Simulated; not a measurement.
**Si, before and after**

A trial structure of Si was built thus: 4-connected net of one element (I-42m, No. 121). Its size is a rough estimate.

start.xyz

```xyz
8
Lattice="-3.3319 3.3319 2.9941 3.3319 -3.3319 2.9941 3.3319 3.3319 -2.9941" Properties=species:S:1:pos:R:3 pbc="T T T"
Si   -1.3665    2.9132    1.9058
Si    1.3665    3.7505    1.9058
Si    2.9132   -1.3665    1.9058
Si    0.4187    1.9654    1.0883
Si   -0.4187    4.6984    1.0883
Si    3.7505    1.3665    1.9058
Si    1.9654    0.4187    1.0883
Si    4.6984   -0.4187    1.0883
```

Method: DFT PBE, scalar-relativistic, plane waves, PAW. Cutoff 420 eV, Gaussian smearing, Γ-centred meshes. Cell and atoms relax first on a coarse mesh and then on a finer one. In between, the cell is made exact in the group found at 0.06 Å. In metals the finer mesh still leaves noise of several meV/atom or more. The steps can't lower the symmetry of their start. No spin polarisation.

end.xyz

```xyz
8
Lattice="-3.5980 3.5980 3.1940 3.5980 -3.5980 3.1940 3.5980 3.5980 -3.1940" Properties=species:S:1:pos:R:3 pbc="T T T"
Si   -1.4894    3.1773    2.0677
Si    1.4894    4.0187    2.0677
Si    3.1773   -1.4894    2.0677
Si    0.4207    2.1086    1.1262
Si   -0.4207    5.0874    1.1262
Si    4.0187    1.4894    2.0677
Si    2.1086    0.4207    1.1262
Si    5.0874   -0.4207    1.1262
```

The symmetry stays I-42m (No. 121). The volume per atom grows by 24.4 %, from 16.6 to 20.7 Å³. The shortest distance goes from 2.18 Å (Si–Si) to 2.38 Å (Si–Si). The energy falls by about 0.33 eV/atom (the start's value is from the coarse mesh).

```json
{"Volume per atom": "20.67 Å³", "Density": "2.26 g/cm³", "Energy over the standard state": "+0.39 eV/atom", "Gap on the 8×8×8 mesh of the 8-atom cell": "0 eV (the bands overlap slightly)"}
```

Energies count from the standard state of Si at the same level. It lies above the standard state, so it could only be metastable.

The last run used Gaussian smearing of 0.10 eV. The zero gap may come from the functional, which often closes small gaps. Symmetry constrained the relaxation, so the result can be a saddle point. In all, the 3 runs took 84 s on 1 thread of Arm Neoverse V2, with other jobs on the host. Another cell of Si relaxed alike, in P-4m2, lies 80 meV/atom lower, so this cell isn't the stable form at this level.
